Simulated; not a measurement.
A 12-atom cell of HfTi₃O₈ built on the cubic fluorite structure (relaxed group Cmmm) at its r2SCAN geometry, run at 2 levels of theory. Values at 0 K without nuclear motion; no magnetic order is allowed, and the phase may be a hypothetical one.

The PBE+SOC input:
```yaml
crystal:
  lattice:
    - [3.4254340933, -4.8655633269, 0.0]
    - [3.4254340933, 4.8655633269, 0.0]
    - [0.0, 0.0, 3.454496786]
  atoms:
    - { symbol: Hf, position: [0.0, 0.0, 0.0] }
    - { symbol: O, position: [0.3773995491, 0.6226004509, 0.5] }
    - { symbol: O, position: [0.1309768029, 0.8690231971, 0.5] }
    - { symbol: Ti, position: [0.5, 0.0, 0.5] }
    - { symbol: O, position: [0.8694544135, 0.6145577262, 0.0] }
    - { symbol: O, position: [0.6145577262, 0.8694544135, 0.0] }
    - { symbol: Ti, position: [0.0, 0.5, 0.5] }
    - { symbol: O, position: [0.3854422738, 0.1305455865, 0.0] }
    - { symbol: O, position: [0.1305455865, 0.3854422738, 0.0] }
    - { symbol: Ti, position: [0.5, 0.5, 0.0] }
    - { symbol: O, position: [0.8690231971, 0.1309768029, 0.5] }
    - { symbol: O, position: [0.6226004509, 0.3773995491, 0.5] }
kpoints:
  mp_grid: { grid: [6, 6, 8] }
  band_path:
    path:
      - [0.0, 0.0, 0.0]
      - [-0.5, 0.5, 0.0]
      - [-0.3739096076, 0.6260903924, 0.0]
      - [0.3739096076, 0.3739096076, 0.0]
      - [0.0, 0.0, 0.5]
      - [0.3739096076, 0.3739096076, 0.5]
      - [-0.3739096076, 0.6260903924, 0.5]
      - [-0.5, 0.5, 0.5]
      - [0.0, 0.5, 0.0]
      - [0.497396, -0.497396, -0.5]
    npoints: 1
hamiltonian:
  xc: pbe
scf:
  occupations: { method: fermi_dirac, width: 0.02 }
  n_extra_bands: 14
magnetization:
  noncollinear: true
  spin_orbit: true
output:
  forces: true
  stress: true
  eigenvalues: true
  write_density: true
  write_potential: true
  elf: true
  volumetric_format: npy
```

Main results, then, where recorded, the levels near the gap in eV from the Fermi energy (columns number the bands from 0), one row a point of the path (Γ, Y, C₀, Σ₀, Z, A₀, E₀, T, S, (0.497, -0.497, -1/2)):
```
Crystal: 12 atoms, lattice volume = 115.150 Å³
Symmetry: 8 space group operations + 8 with time reversal
Magnetic group: BNS 65.482 (UNI 580)
```
```
Basis set: ecut = 420 eV, 2249 PW (Γ)
Bands: 124, of which v1, the nominal top of the filled ones, is band 110 counted from 1 (109 counted from 0)
k-points: 65 of 288
Free energy (F): -27793.438928 eV
Fermi energy:    14.022520 eV
--- Forces (eV/Å), atoms counted from 1 ---
  atom   1  Hf      0.00000      0.00000      0.00000
  atom   2  O       0.00000    -0.01206      0.00000
  atom   3  O       0.00000    -0.03716      0.00000
  atom   4  Ti      0.00000      0.00000      0.00000
  atom   5  O     -0.03178    -0.02595      0.00000
  atom   6  O     -0.03178      0.02595      0.00000
  atom   7  Ti      0.00000      0.00000      0.00000
  atom   8  O       0.03178    -0.02595      0.00000
  atom   9  O       0.03178      0.02595      0.00000
  atom  10  Ti      0.00000      0.00000      0.00000
  atom  11  O       0.00000      0.03716      0.00000
  atom  12  O       0.00000      0.01206      0.00000
--- Stress (GPa, compression-positive) ---
        5.869438       0.000000       0.000000
        0.000000       5.879488       0.000000
        0.000000       0.000000       5.854297
  P = ⅓ Tr σ = 5.8677 GPa (58.677 kbar)
```

The PBE+SOC gap is direct at Γ: 1.27 eV.

Question: Another run on the same cell gave
```
Basis set: ecut = 420 eV, 2249 PW (Γ)
Bands: 62, of which v1, the nominal top of the filled ones, is band 55 counted from 1 (54 counted from 0)
k-points: 21 of 64
hybrid outer 1: dexx = +1.686e-1 eV, tail = 1.56e-3 eV
hybrid outer 2: dexx = +5.523e-5 eV, tail = 5.48e-7 eV, Δε = 1.40e-2 eV, ΔF = 1.03e-2 eV/Å
hybrid outer 3: dexx = +8.652e-8 eV, tail = 9.12e-9 eV, Δε = 4.14e-4 eV, ΔF = 2.85e-4 eV/Å
Free energy (F): -27771.529993 eV
Fermi energy:    12.211675 eV
--- Forces (eV/Å), atoms counted from 1 ---
  atom   1  Hf      0.00000      0.00000      0.00000
  atom   2  O       0.00000      0.02960      0.00000
  atom   3  O       0.00000    -0.14116      0.00000
  atom   4  Ti      0.00000      0.00000      0.00000
  atom   5  O     -0.07141    -0.06696      0.00000
  atom   6  O     -0.07141      0.06696      0.00000
  atom   7  Ti      0.00000      0.00000      0.00000
  atom   8  O       0.07141    -0.06696      0.00000
  atom   9  O       0.07141      0.06696      0.00000
  atom  10  Ti      0.00000      0.00000      0.00000
  atom  11  O       0.00000      0.14116      0.00000
  atom  12  O       0.00000    -0.02960      0.00000
--- Stress (GPa, compression-positive) ---
       -2.942375       0.000000       0.000000
        0.000000      -2.911260       0.000000
        0.000000       0.000000      -3.011652
  P = ⅓ Tr σ = -2.9551 GPa (-29.551 kbar)
```
```tsv
band_51	band_52	band_53	band_54	band_55	band_56	band_57
-1.024	-0.993	-0.968	-0.040	3.460	3.489	3.659
-1.245	-1.245	-1.217	-1.174	3.554	3.674	4.148
-1.488	-1.385	-1.179	-1.102	3.651	3.734	4.211
-1.488	-1.385	-1.179	-1.102	3.651	3.734	4.211
-1.319	-1.252	-0.360	-0.272	3.515	4.060	4.240
-2.091	-2.052	-0.489	-0.428	3.759	3.927	4.028
-2.091	-2.052	-0.489	-0.428	3.759	3.927	4.028
-2.232	-2.176	-0.089	0.000	3.613	3.805	3.981
-1.910	-1.825	-1.684	-1.378	3.962	3.966	4.006
-2.232	-2.176	-0.089	0.000	3.613	3.805	3.981
```
Which level of theory and mesh gave it?

Answer: It is PBE0, judged by the exchange loop and the size of the gap (a near hybrid could fit too), on 4×4×4; the blocks that differ from the first input, but for the band path:
```yaml
kpoints:
  mp_grid: { grid: [4, 4, 4] }
hamiltonian:
  xc: pbe0
scf:
  occupations: { method: fixed }
  n_extra_bands: 7
```
(magnetization left out)
With PBE0 the valence top lies at T and the conduction bottom at Γ, 3.46 eV higher; the smallest vertical gap, at Γ, is 3.50 eV. The mean pressure at these positions is -3.0 GPa, compression counted positive. (The program warns that its thresholds are loose for a hybrid's stress.)

The hybrids run on coarser meshes, which limits their stresses and small splittings of levels.

Totals of different functionals, or with and without spin-orbit coupling, can't be compared.

Only the levels marked +SOC include spin-orbit coupling.

The meshes of the hybrids are coarse, so their gaps aren't converged to the digits shown.

Time and hardware: 5 timed runs behind this (inputs of 12 atoms) needed 31 s to 2.1 min of wall time each (median 58 s), on one NVIDIA H100 GPU, with 2 threads of AMD EPYC 7R13 (Zen 3). Of these: PBE band structure, 31 s; r2SCAN relaxation, 31 s; PBE relaxation, 58 s; PBE0 single point, 2.1 min. Each time covers all that its run computed. The hosts were shared, and the program was a development build.
